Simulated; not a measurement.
input.yaml

```yaml
crystal:
  lattice:
    - [14.0, 0.0, 0.0]
    - [0.0, 14.4, 0.0]
    - [0.0, 0.0, 14.8]
  atoms:
    - { symbol: W, position: [0.5, 0.5, 0.5], spin: 2.0 }
  symmetry: { detect: false, time_reversal: true }
hamiltonian:
  xc: pbe
  pseudopotentials:
    kind: paw
    paw:
      W: "pseudopotentials/W.paw"
basis:
  ecutwfc: 420
  fft_grid_basis: typed
kpoints:
  mp_grid: { grid: [1, 1, 1], shift: [0, 0, 0] }
magnetization:
  spin_polarized: true
scf:
  occupations: { method: fermi_dirac, width: 0.01 }
```

Terminal output

```
Engine: dft, aarch64-unknown-linux-gnu
Pseudopotentials: kind: paw
Pseudopotential: W, paw, valence charge 14, recommended cutoff 420 eV (normal) 
Functional definition: PBE
  parameter kappa = 0.804
  parameter beta = 0.06672455060314922
  exchange = pbe_x(kappa = kappa, mu = beta*pi^2/3)
  correlation = pbe_c(beta = beta)
Crystal: 1 atoms, lattice volume = 2983.680 Å³
Basis set: ecut = 420 eV, 58327 PW (Γ)
Bands: 12, of which v1, the nominal top of the filled ones, is band 7 counted from 1 (6 counted from 0)
Symmetry: 1 space group operations
k-points: 1
Non-local potential: W, projectors of the file, l = 0: 3, l = 1: 2, l = 2: 2, l = 3: 1
PAW form: soft (Blöchl's): semilocal exchange-correlation on the pseudo side does not see the compensation charge
PAW one-centre angular grid: W, 590 points (default); XC on 64 Gauss nodes
Initial density: superposition of atomic densities (neutral atoms: chi_scale 0, normalization atom)
Starting moments: Σ|m| = 2 μB on 1 of 1 site
Initial wavefunctions: pseudopotential atomic-orbital guess
Functional: x = pbe(κ = 0.804, μ = 0.2195149727645171), c = pbe(β = 0.06672455060314922)
iter 1 solved again at ethr=4.22e-5 eV; its pass at ethr=3.10e-3 eV (dr2=5.91e-3 eV) is discarded
SCF iter   1: F=—  HF=-10375.931036 eV  |F-HF|=—  |Δ(HF+E_count)|=         —  Δρ=5.44e-3 (↑5.44e-3 ↓5.17e-3)  dr2=6.05e-3  dr2_m=7.69e-1  M=4.016 μB ∫|m|=4.020 μB  β_m=0.30  ethr=4.22e-5  ⟨swp⟩=2.5  Hψ=198  notcnv=0
Mixer restart at iter 1: flushing history
spin=Collinear: Resta preconditioning applied to the charge; magnetization (m = ρ↑ − ρ↓) channel mixes plain (no charge-response kernel on spin).
SCF iter   2: F=—  HF=-10375.847451 eV  |F-HF|=—  |Δ(HF+E_count)|=   8.36e-2  Δρ=4.51e-3 (↑4.51e-3 ↓3.84e-3)  dr2=3.54e-2  dr2_m=4.76e-1  M=4.275 μB ∫|m|=4.279 μB  β_m=0.60  ethr=4.22e-5  ⟨swp⟩=3.5  Hψ=61  notcnv=0
SCF iter   3: F=—  HF=-10376.022241 eV  |F-HF|=—  |Δ(HF+E_count)|=   1.75e-1  Δρ=1.68e-3 (↑1.68e-3 ↓1.20e-3)  dr2=5.10e-2  dr2_m=5.01e-2  M=5.674 μB ∫|m|=5.678 μB  β_m=0.82  ethr=4.22e-5  ⟨swp⟩=5.5  Hψ=90  notcnv=0
SCF iter   4: F=—  HF=-10376.270555 eV  |F-HF|=—  |Δ(HF+E_count)|=   2.48e-1  Δρ=1.73e-3 (↑1.73e-3 ↓6.01e-4)  dr2=1.10e-1  dr2_m=3.30e-2  M=6.000 μB ∫|m|=6.003 μB  β_m=0.79  ethr=4.22e-5  ⟨swp⟩=6.0  Hψ=124  notcnv=0  defer=1
SCF iter   5: F=—  HF=-10376.409839 eV  |F-HF|=—  |Δ(HF+E_count)|=   1.39e-1  Δρ=3.03e-4 (↑3.03e-4 ↓1.52e-4)  dr2=5.32e-3  dr2_m=1.14e-3  M=6.000 μB ∫|m|=6.004 μB  β_m=0.73  ethr=4.22e-5  ⟨swp⟩=5.0  Hψ=98  notcnv=0  defer=2
SCF iter   6: F=—  HF=-10376.421321 eV  |F-HF|=—  |Δ(HF+E_count)|=   1.15e-2  Δρ=1.57e-4 (↑1.57e-4 ↓7.93e-5)  dr2=1.27e-3  dr2_m=3.06e-4  M=6.000 μB ∫|m|=6.004 μB  β_m=0.86  ethr=3.80e-5  ⟨swp⟩=2.5  Hψ=49  notcnv=0  defer=2
SCF iter   7: F=—  HF=-10376.428046 eV  |F-HF|=—  |Δ(HF+E_count)|=   6.72e-3  Δρ=4.76e-5 (↑4.76e-5 ↓2.09e-5)  dr2=1.25e-4  dr2_m=2.49e-5  M=6.000 μB ∫|m|=6.004 μB  β_m=0.76  ethr=9.08e-6  ⟨swp⟩=3.5  Hψ=52  notcnv=0  defer=2
SCF iter   8: F=—  HF=-10376.429171 eV  |F-HF|=—  |Δ(HF+E_count)|=   1.13e-3  Δρ=7.05e-6 (↑7.05e-6 ↓2.68e-6)  dr2=2.99e-6  dr2_m=4.76e-7  M=6.000 μB ∫|m|=6.004 μB  β_m=0.76  ethr=8.95e-7  ⟨swp⟩=3.0  Hψ=51  notcnv=0  defer=2
SCF iter   9: F=—  HF=-10376.429201 eV  |F-HF|=—  |Δ(HF+E_count)|=   2.95e-5  Δρ=1.97e-6 (↑1.97e-6 ↓7.03e-7)  dr2=1.80e-7  dr2_m=3.86e-8  M=6.000 μB ∫|m|=6.004 μB  β_m=0.71  ethr=2.14e-8  ⟨swp⟩=3.0  Hψ=48  notcnv=0  defer=2
SCF iter  10: F=—  HF=-10376.429203 eV  |F-HF|=—  |Δ(HF+E_count)|=   1.64e-6  Δρ=4.25e-7 (↑4.25e-7 ↓1.42e-7)  dr2=5.72e-9  dr2_m=1.85e-9  M=6.000 μB ∫|m|=6.004 μB  β_m=0.85  ethr=1.29e-9  ⟨swp⟩=2.5  Hψ=40  notcnv=0  defer=2
iter 11 met the thresholds in force, and the SCF goes on: an eigenvalue changes by 4.68 meV, over its tolerance of 0.50 meV (output.eigenvalues, Limitations)
SCF iter  11: F=-10376.429203 eV  HF=-10376.429203 eV  |F-HF|=1.67e-8  |Δ(HF+E_count)|=   3.63e-8  Δρ=6.20e-8 (↑6.20e-8 ↓3.67e-8)  dr2=1.64e-10  dr2_m=4.06e-11  M=6.000 μB ∫|m|=6.004 μB  β_m=0.90  ethr=4.08e-11  ⟨swp⟩=1.0  Hψ=70  notcnv=0
iter 12 met the thresholds in force, and the SCF goes on: an eigenvalue changes by 0.501 meV, over its tolerance of 0.500 meV (output.eigenvalues, Limitations)
SCF iter  12: F=-10376.429203 eV  HF=-10376.429203 eV  |F-HF|=1.53e-10  |Δ(HF+E_count)|=   1.68e-8  Δρ=8.42e-9 (↑8.42e-9 ↓4.69e-9)  dr2=2.27e-12  dr2_m=9.07e-13  M=6.000 μB ∫|m|=6.004 μB  β_m=1.00  ethr=1.17e-12  ⟨swp⟩=1.0  Hψ=66  notcnv=0
Mixer restart at iter 12: flushing history
SCF iter  13: F=-10376.429203 eV  HF=-10376.429203 eV  |F-HF|=7.28e-12  |Δ(HF+E_count)|=  1.56e-10  Δρ=5.27e-9 (↑5.27e-9 ↓2.30e-9)  dr2=4.36e-12  dr2_m=1.55e-13  M=6.000 μB ∫|m|=6.004 μB  ethr=1.00e-12  ⟨swp⟩=1.0  Hψ=59  notcnv=0
SCF 1 converged in 13 iterations: F = -10376.429203 eV  dr2 = 4.36e-12
iteration 13: the least curvature of the free energy that was read at this close is 0.786 (0.903 in the run's own bands): not negative
SCF converged after 13 iterations
an eigenvalue changed by more than its tolerance at an iteration that met the thresholds in force, so the SCF went on 2 times, its first undamped step at iteration 12: the last check found none over its tolerance
Magnetization: 6.0000 μB (10.0000 up, 4.0000 down)
Absolute magnetization: 6.0037 μB (∫|ρ↑−ρ↓|, with the PAW one-centre terms)
Spin contamination: 0.0010 ħ² per cell (⟨S²⟩ above its minimum at these occupations)
Per-site moments (μB) at R_I (Å): [(5.999931619891398, 5.775)]
Free energy (F): -10376.429203 eV
Harris-Foulkes:  -10376.429203 eV  (|F-HF|=7.28e-12)
Internal energy: -10376.429203 eV  (E = F + TS)
E sigma→0 (E₀):  -10376.429203 eV
Fermi energy:    -3.161782 eV
--- Per-component energies (eV) ---
  E_band       = -419.572812
  E_kinetic    = 450.891921
  E_local      = -2943.044653  (includes V_loc(G=0)·N_el)
  E_nonlocal   = 8.531634
  E_hartree    = 1212.660068
  E_xc         = -262.383190
  E_vxc        = -232.864927  (∫ρ·V_xc dr)
  E_paw        = -8565.183225  (= ΣΔE_a)
  E_vpaw       = -128.406870  (= ΣTr[D̂ρ^β])
  E_aug_tail   = -0.000062  (compensation charges beyond the density's cutoff)
  E_ewald      = -277.901696
  E_smearing   = -0.000000  (= −TS)
  E_closure    = 0.000000  (closes the sum)
  Σ components = -10376.429203   (vs F -10376.429203, Δ=0.00e0)
--- Band table (eV) ---
  k-point 0 ↑: bands = ["-76.9064", "-41.5413", "-41.5413", "-41.5413", "-5.6352", "-3.9492", "-3.9492", "-3.9492", "-3.9492", "-3.9492", "-1.2722", "-1.2714"]
  k-point 0 ↓: bands = ["-75.1776", "-39.1612", "-39.1612", "-39.1612", "-2.3904", "-0.6291", "-0.6289", "-0.6287", "-0.6286", "-0.6286", "0.2047", "0.7393"]
```

Launched by

```sh
dft run input.yaml --threads 4 --pin off --max-ram 8192MiB --backend cpu --events-out ev --progress --plain --runs-dir out
```

On 4 threads of Arm Neoverse V1 (shared host) this took about 20 s of wall time and 72 s of CPU time, with 1.6 GiB at the peak.
